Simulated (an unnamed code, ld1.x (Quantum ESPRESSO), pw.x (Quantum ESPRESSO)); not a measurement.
## hafnium: does the TM potential hold in the solid?

```json
{"Element": "Hf (Z = 72)", "Generator": "ld1.x (Quantum ESPRESSO) 7.5", "Type": "norm-conserving Troullier–Martins (Kleinman–Bylander form)", "Functional": "PBEsol", "Relativity": "scalar-relativistic", "Frozen core": "[Xe] 4f14", "Valence charge": "4", "Reference configuration": "5d2 6s2 6p0", "Partial waves": "6p (bound, empty): rc 3.15 bohr; 5d (bound): rc 2.70 bohr; 6s (bound): rc 2.90 bohr", "Local potential": "the s channel", "Core correction": "a·sin(br)/r model core inside 2.10 bohr"}
```

Crystal test: bcc Hf in pw.x 7.5, no spin, 13³ k-points, Fermi–Dirac smearing 0.01 Ry, cutoffs 50/200 Ry. The reference is all-electron LAPW (unnamed code) with the same functional, mesh and smearing; V0 and B0 come from Birch–Murnaghan fits to the pressures at five volumes. Errors are pseudo minus all-electron; Δ is the rms difference of the E(V) curves that follow from these fits, minima aligned, over ±6 % about the mean V0. Mesh and smearing are coarse, so the numbers serve the comparison and aren't converged zero-temperature values; the lattice is a test structure that the element need not adopt.

| V (Å³/atom) | P all-electron (GPa) | P pseudo (GPa) |
| --- | --- | --- |
| 20.302 | 5.88 | 9.16 |
| 20.836 | 2.84 | 5.70 |
| 21.370 | 0.10 | 2.58 |
| 21.904 | -2.37 | -0.23 |
| 22.439 | -4.60 | -2.76 |

All-electron: a0 = 3.497 Å (V0 = 21.39 Å³/atom), B0 = 103.7 GPa.

Pseudopotential: mean pressure error (GPa): +2.52; a0 (Å): 3.523; a0 error (%): +0.72; B0 error (%): +6.2; Δ (meV/atom): 11.1. The largest radius (3.15 bohr) exceeds half the bond length (2.86 bohr), so the spheres overlap, which is one possible source of error among others. This is a poor potential for the solid.

Problem. At the middle volume, how do free energy and pressure move when the wave cutoff is lowered (ecutrho kept at four times it)?

Solution.

```
cutoff (Ry)  shift of F (meV/atom)  shift of P (GPa)
         22                  +36.1             -1.93
         30                   +2.4             +0.01
         40                   +0.7             -0.02
```

Input at the middle volume:

```
&control
  calculation='scf', prefix='x', pseudo_dir='./', outdir='./tmp', tstress=.true., disk_io='low'
/
&system
  ibrav=0, nat=1, ntyp=1, ecutwfc=50, ecutrho=200, nbnd=9,
  occupations='smearing', smearing='fd', degauss=0.01
/
&electrons
  conv_thr=1e-09, mixing_beta=0.4, electron_maxstep=70
/
ATOMIC_SPECIES
Hf 1.0 Hf.UPF
CELL_PARAMETERS angstrom
  -1.74816133 1.74816133 1.74816133
  1.74816133 -1.74816133 1.74816133
  1.74816133 1.74816133 -1.74816133
ATOMIC_POSITIONS crystal
Hf 0.0000 0.0000 0.0000
K_POINTS automatic
13 13 13 0 0 0
```

```bash
pw.x < Hf.scf.in > Hf.scf.out
```

Lines of the output:

```
Message from routine setup:
     using ibrav=0 with symmetry is DISCOURAGED, use correct ibrav instead
     lattice parameter (alat)  =       5.7219  a.u.
     unit-cell volume          =     144.2119 (a.u.)^3
     number of electrons       =         4.00
     number of Kohn-Sham states=            9
     kinetic-energy cutoff     =      50.0000  Ry
     charge density cutoff     =     200.0000  Ry
     scf convergence threshold =      1.0E-09
     Exchange-correlation= PBESOL
     number of k points=    84  Fermi-Dirac smearing, width (Ry)=  0.0100
     iteration #  1     ecut=    50.00 Ry     beta= 0.40
     total energy              =      -8.95223386 Ry
     estimated scf accuracy    <       0.01214884 Ry
     iteration #  2     ecut=    50.00 Ry     beta= 0.40
     total energy              =      -8.95117734 Ry
     estimated scf accuracy    <       0.00275515 Ry
     iteration #  3     ecut=    50.00 Ry     beta= 0.40
     total energy              =      -8.95153586 Ry
     estimated scf accuracy    <       0.00001170 Ry
     iteration #  4     ecut=    50.00 Ry     beta= 0.40
     total energy              =      -8.95153819 Ry
     estimated scf accuracy    <       0.00000688 Ry
     iteration #  5     ecut=    50.00 Ry     beta= 0.40
     total energy              =      -8.95153893 Ry
     estimated scf accuracy    <       0.00000002 Ry
     iteration #  6     ecut=    50.00 Ry     beta= 0.40
     total energy              =      -8.95153893 Ry
     estimated scf accuracy    <       0.00000002 Ry
     iteration #  7     ecut=    50.00 Ry     beta= 0.40
     the Fermi energy is     8.9958 ev
!    total energy              =      -8.95153894 Ry
     estimated scf accuracy    <          2.4E-10 Ry
     smearing contrib. (-TS)   =      -0.00815126 Ry
     The total energy is F=E-TS. E is the sum of the following terms:
     one-electron contribution =       5.37787087 Ry
     hartree contribution      =       0.00562111 Ry
     xc contribution           =      -5.51396570 Ry
     ewald contribution        =      -8.81291396 Ry
     convergence has been achieved in   7 iterations
          total   stress  (Ry/bohr**3)                   (kbar)     P=       25.77
```

The run at the middle volume (84 k-points, 7 iterations) took about 4.2 s on one core of a shared host (Neoverse-V2, 48 threads, 185 GiB, load 25).
